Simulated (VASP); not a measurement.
## VASP inputs for AlP (zincblende)

INCAR

```
SIGMA = 0.02
GGA = CA
EDIFFG = -5E-3
NELM = 120
NBANDS = 11
LASPH = .TRUE.
LWAVE = .FALSE.
ENCUT = 600
NSW = 40
ISIF = 3
PREC = Accurate
LREAL = .FALSE.
IBRION = 2
LCHARG = .FALSE.
EDIFF = 1E-7
ISMEAR = -1
```

KPOINTS

```
KPOINTS created by Atomic Simulation Environment
0
Gamma
8 8 8
0 0 0
```

POSCAR

```
Al P
 1.0000000000000000
     0.0000000000000000    2.7537906549114881    2.7537906549114881
     2.7537906549114881   -0.0000000000000000    2.7537906549114881
     2.7537906549114881    2.7537906549114881    0.0000000000000000
 Al  P
   1   1
Cartesian
  0.0000000000000000  0.0000000000000000 -0.0000000000000000
  1.3768953274557441  1.3768953274557441  1.3768953274557441
```

VASP ran with the recommended LDA PAW datasets (8 valence electrons in the cell).

Problem. Predict the results.

Solution. relaxed cell vector lengths 3.843, 3.843, 3.843 Å; relaxed cell volume 40.14 Å³.

Timing: the LDA relaxation behind this (2 atoms in its input) took 16 s of wall time on one MPI rank of Intel Xeon Platinum 8488C. The command was `mpirun -np 1 vasp_std`. The host was shared with other jobs, which can slow a run.
